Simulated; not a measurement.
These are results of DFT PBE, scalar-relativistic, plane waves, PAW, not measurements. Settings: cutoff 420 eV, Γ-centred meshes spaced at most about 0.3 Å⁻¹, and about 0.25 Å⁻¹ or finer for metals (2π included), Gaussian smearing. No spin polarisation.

Temperature and zero-point effects are left out.

**Question.** Which of these relaxed structures of Sc₂BSb₃ is the lowest in energy?
1.

```
Sc B Sb
1.0
     5.05626    0.00000    0.00000
    -2.52813    4.37885    0.00000
     0.00000    0.00000    5.95350
Sc B Sb
2 1 3
Direct
  0.66667 0.33333 0.24742
  0.66667 0.33333 0.75258
  0.00000 0.00000 0.00000
  0.00000 0.00000 0.50000
  0.33333 0.66667 0.00000
  0.33333 0.66667 0.50000
```

2.

```
Sc B Sb
1.0
    -2.67618    2.67618    5.79385
     2.67618   -2.67618    5.79385
     2.67618    2.67618   -5.79385
Sc B Sb
2 1 3
Cartesian
  0.0000 2.6762 0.0000
  2.6762 0.0000 0.0000
  0.0000 0.0000 5.7938
  0.0000 0.0000 0.0000
  0.0000 2.6762 2.8969
  2.6762 0.0000 2.8969
```

3.

```
Sc B Sb
1.0
     6.30366    0.00000    0.00000
    -3.15183    5.45913    0.00000
     0.00000    0.00000    4.55652
Sc B Sb
2 1 3
Direct
  0.33333 0.66667 0.00000
  0.66667 0.33333 0.00000
  0.00000 0.00000 0.00000
  0.50000 0.00000 0.50000
  0.00000 0.50000 0.50000
  0.50000 0.50000 0.50000
```

**Answer.** 1. The next of these, cell 3, lies 60 meV/atom higher. Forms: cell 1 P-6m2; cell 3 P6/mmm; cell 2 I4/mmm. Cell 1 holds Sb–Sb bonds in all directions (shortest 2.92 Å) (bonds between like non-metal atoms; other contacts aren't counted). All come from invented guesses. The lowest form computed isn't among them: it has space group P3m1 (No. 156), 23.0 Å³/atom and lies 0.58 eV/atom below the best shown. Even the lowest of the cells shown lies +0.28 eV/atom against the elements.

Spin–orbit coupling, which can matter for Sb, is left out. Cells relaxed within their symmetry can be saddle points. Some candidate types were left out of the draw beforehand, so a known form may be missing.
